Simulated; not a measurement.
Coordination and ¹⁷O quadrupole coupling in Nb₂O₅ at a changed volume

Cell: an entry of the Crystallography Open Database (COD), relaxed with PBE at fixed cell and then changed (volume scaled by 1.06, ions relaxed).

Space group C2/c (No. 15); a = 12.9797, b = 4.9757, c = 5.6690 Å, β = 105.05°.

```csv
site,Wyckoff,site symmetry,x,y,z
Nb,8f,1,0.6414,0.2572,0.2512
O5,8f,1,0.3874,0.9479,0.0200
O9,8f,1,0.7949,0.0664,0.3729
O13,4e,2,0.5000,0.3796,0.2500
```

One atom of each set is listed; the run and its k-mesh use a cell of 14 atoms with edges of 6.95, 6.95, 5.67 Å.

The numbers come from a DFT calculation (PBE, plane waves and PAW, scalar-relativistic, 420 eV cutoff, Γ-centred 5×5×5 k-points, Fermi–Dirac smearing 0.02 eV).

Q(¹⁷O) = -25.58 mb.

(1) Rank these O sites by |C_Q|, smallest first.
A. O9: 3 Nb at 1.96–2.25 Å
B. O13: 2 Nb at 1.93 Å, angle 143°
C. O5: 2 Nb at 1.80–2.11 Å, angle 155°

## Answers

(1) C (0.760 MHz, η = 0.95), B (1.41 MHz, η = 0.96), A (2.36 MHz, η = 0.39).

Like point charges on the first shell alone (each adding as 1/d³) would give another order (O9 < O13 < O5): the covalent part of each bond and the atoms beyond the first shell count as well.

Without spin–orbit coupling (the program notes it for Nb) the gradients can shift by some per cent, and by up to a factor of two, as the program warns.

The run behind this (14 atoms in its input) took 28 s of wall time on 4 threads of Intel Xeon Platinum 8488C (Sapphire Rapids), with a peak memory of 0.94 GiB. The command was `dft run input.yaml --threads 4 --pin off --max-ram 8192MiB --backend cpu --events-out ev --progress --plain --runs-dir out`. The host was shared with other jobs. The program was a development build.
